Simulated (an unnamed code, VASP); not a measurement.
# Cross-check of MoSe2 between VASP and the unnamed code, part 2 of 2

Aim: how closely do two programs agree when they are given the same cell, functional and k mesh? The structure shown is the end of the unnamed-code relaxation below.

VASP 6.6.1 and the unnamed code.

So far: The starting structure; the unnamed code: relaxation, PBE with D3(BJ); VASP: single point, PBE with D3(BJ).

### 3. VASP: single point, PBE with D3(BJ) (continued)

Level of this step: PBE with D3(BJ), no spin polarisation; plane waves and PAW (Mo_sv, Se) (VASP).

Numbers of over 12 decimals in the logs are rounded to 6 here.

Parts of OUTCAR (step 3):

```text
ion  position               nearest neighbor table
   1  0.667  0.333  0.295-   5 2.53   5 2.53   5 2.53   4 2.53   4 2.53   4 2.53
   2  0.333  0.667  0.500-   7 2.53   9 2.53   7 2.53   9 2.53   7 2.53   9 2.53
   3  0.667  0.333  0.705-   6 2.53   6 2.53   6 2.53   8 2.53   8 2.53   8 2.53
   4  0.333  0.667  0.241-   1 2.53   1 2.53   1 2.53
   5  0.333  0.667  0.349-   1 2.53   1 2.53   1 2.53
   6  0.333  0.667  0.651-   3 2.53   3 2.53   3 2.53
   7  0.667  0.333  0.446-   2 2.53   2 2.53   2 2.53
   8  0.333  0.667  0.759-   3 2.53   3 2.53   3 2.53
   9  0.667  0.333  0.554-   2 2.53   2 2.53   2 2.53

  LATTYP: Found a hexagonal cell.
 ALAT       =     3.2784997543
 C/A-ratio  =     9.4936715976

 Subroutine GETGRP returns: Found 12 space group operations
 (whereof 12 operations were pure point group operations)

The static configuration has the point symmetry D_3h.

 Found     38 irreducible k-points:

   k-points           NKPTS =     38   k-points in BZ     NKDIM =     38   number of bands    NBANDS=     48

   dimension x,y,z NGX =    24 NGY =   24 NGZ =  240
   dimension x,y,z NGXF=    48 NGYF=   48 NGZF=  480

   ENCUT  =  500.0 eV  36.75 Ry    6.06 a.u.   5.98  5.98 56.75*2*pi/ulx,y,z

   NELECT =      78.0000    total number of electrons

 k-points in reciprocal lattice and weights: Automatic mesh
   0.00000000  0.00000000  0.00000000       0.003
   0.08333333  0.00000000  0.00000000       0.021
   0.16666667 -0.00000000  0.00000000       0.021
   0.25000000  0.00000000  0.00000000       0.021
   0.33333333  0.00000000  0.00000000       0.021
   0.41666667  0.00000000  0.00000000       0.021
   0.50000000  0.00000000  0.00000000       0.010
   0.08333333  0.08333333  0.00000000       0.021
   0.16666667  0.08333333  0.00000000       0.042
[...]
0.33333333  0.25000000  0.50000000       0.042
   0.33333333  0.33333333  0.50000000       0.007

 average (electrostatic) potential at core
       1 -79.7187       2 -79.7204       3 -79.7187       4 -56.2712       5 -56.2949
       6 -56.2949       7 -56.3039       8 -56.2712       9 -56.3039

 E-fermi :   2.6405

 k-point     1 :       0.0000    0.0000    0.0000
  band No.  band energies     occupation
    ...
     35       0.7425      2.00000
     36       0.7564      2.00000
     37       1.2424      2.00000
     38       1.9373      2.00000
     39       2.1658      2.00000
     40       4.7006      0.00000
     41       4.7006      0.00000
     42       4.7344      0.00000
     43       4.7344      0.00000
     44       4.7759      0.00000
    ...

 k-point     2 :       0.0833    0.0000    0.0000
  band No.  band energies     occupation
    ...
     35       0.7875      2.00000
     36       1.0693      2.00000
     37       1.2634      2.00000
     38       1.8786      2.00000
     39       2.0170      2.00000
     40       4.4863      0.00000
     41       4.4869      0.00000
     42       4.4943      0.00000
     43       4.5661      0.00000
     44       4.6118      0.00000
    ...

 k-point     3 :       0.1667   -0.0000    0.0000
  band No.  band energies     occupation
    ...
     35       0.7279      2.00000
     36       1.0568      2.00000
     37       1.2045      2.00000
     38       1.5180      2.00000
     39       1.5471      2.00000
     40       3.8253      0.00000
     41       3.9535      0.00000
     42       4.1097      0.00000
     43       4.1656      0.00000
     44       4.3520      0.00000
    ...

 Edisp (eV)   -3.90083

  Total       0.28208     0.28208     0.36365    -0.00000     0.00000    -0.00000
  in kB       1.55990     1.55990     2.01094    -0.00000     0.00000    -0.00000
  external pressure =        1.71 kB  Pullay stress =        0.00 kB

  energy-cutoff  :      500.00
  volume of cell :      289.73
      direct lattice vectors                 reciprocal lattice vectors
     3.278499754  0.000000000  0.000000000     0.305017561  0.176101971  0.000000000
    -1.639249877  2.839264073  0.000000000     0.000000000  0.352203942  0.000000000
     0.000000000  0.000000000 31.125000000     0.000000000  0.000000000  0.032128514

 POSITION                                       TOTAL-FORCE (eV/Angst)
 -----------------------------------------------------------------------------------
      1.63925      0.94642      9.19022         0.000000      0.000000     -0.001625
      0.00000      1.89284     15.56250        -0.000000     -0.000000      0.000000
      1.63925      0.94642     21.93478         0.000000     -0.000000      0.001625
      0.00000      1.89284      7.51506         0.000000     -0.000000     -0.038361
      0.00000      1.89284     10.86501        -0.000000     -0.000000      0.038874
      0.00000      1.89284     20.25999        -0.000000     -0.000000     -0.038874
      1.63925      0.94642     13.88901        -0.000000     -0.000000     -0.039656
      0.00000      1.89284     23.60994         0.000000     -0.000000      0.038361
      1.63925      0.94642     17.23599        -0.000000     -0.000000      0.039656
 -----------------------------------------------------------------------------------
    total drift:                               -0.000430      0.000248     -0.000000

  FREE ENERGIE OF THE ION-ELECTRON SYSTEM (eV)
  ---------------------------------------------------
  free  energy   TOTEN  =       -63.6929537059 eV

  energy  without entropy=      -63.6929537059  energy(sigma->0) =      -63.69295371

 total charge
# of ion       s       p       d       tot
------------------------------------------
    1        2.274   6.187   3.953  12.414
    2        2.274   6.187   3.957  12.418
    3        2.274   6.187   3.953  12.414
    4        1.478   2.332   0.063   3.873
    5        1.481   2.330   0.066   3.876
    6        1.481   2.330   0.066   3.876
    7        1.481   2.330   0.066   3.876
    8        1.478   2.332   0.063   3.873
    9        1.481   2.330   0.066   3.876
--------------------------------------------------
tot         15.701  32.545  12.252  60.498

[... 3 further parts left out ...]
```

This run has no spin polarisation, so a moment on Mo, if there is one, isn't seen.

### 4. Comparison

Known differences besides the potentials themselves: the data sets hold 138 valence electrons in the unnamed code (on its PAW soft_1 files) and 78 in VASP; the cutoff is 600 eV in the unnamed code and 500 eV in VASP; the unnamed code's pressure holds a Pulay correction, VASP's none. Total energies have different zeros and are not compared.

Both answers:

```csv
quantity,unnamed code,VASP,difference
pressure (GPa),-0.01,0.17,-0.18
gap on the k mesh (eV),0.953,0.949,+0.004
```

The largest component of a force difference here is 39 meV/Å. A gap on the mesh is an upper bound, since the band edges may lie between its points. Where the cell holds vacuum, a pressure given here is an average over it and none of the material.

### 5. What the set-up changes

Further runs change the set-up of one program: the unnamed code's method, potentials or start, or VASP's data sets, cutoff or form of LDA. The table gives the unnamed code less VASP for each quantity, since a change that brings one quantity closer may part another.

```csv
run,r.m.s. force difference (meV/Å),pressure (GPa),gap on the k mesh (eV)
as above,19,-0.18,0.0038
VASP with the data sets Mo and Se_sv_GW and a cutoff of 620 eV,15,0.91,-0.0098
```

### 6. Outcome

* r.m.s. force difference (single point, PBE with D3(BJ)): 19 meV/Å

**Reading.** The r.m.s. force difference is 19 meV/Å (single point, PBE with D3(BJ)), beyond the 12 meV/Å picked in this series as the mark of a large difference. The data sets hold unlike numbers of valence electrons (138 in the unnamed code and 78 in VASP), so part of the differences may come from the potentials. Single point, PBE with D3(BJ), VASP with the data sets Mo and Se_sv_GW and a cutoff of 620 eV: the difference in pressure goes from -0.18 to 0.91 GPa; the difference in gap on the k mesh goes from 0.0038 to -0.0098 eV. How closely two codes agree says nothing of how well the functional describes the real material.

[Lines on the potential files, build, host, timing and source positions are cut from VASP's logs without a mark.]

[Logs are printed without paths, hosts, clocks, repeated set-up lines and the standing remarks that a program may print on its own settings, such as how far it seeks lower states.]

[Hosts, paths, dates, database ids (printed as entryN), source tags and the programs' standing remarks are cut or masked in the printed files.]

[VASP runs that did not converge can be left out without a line of their own.]
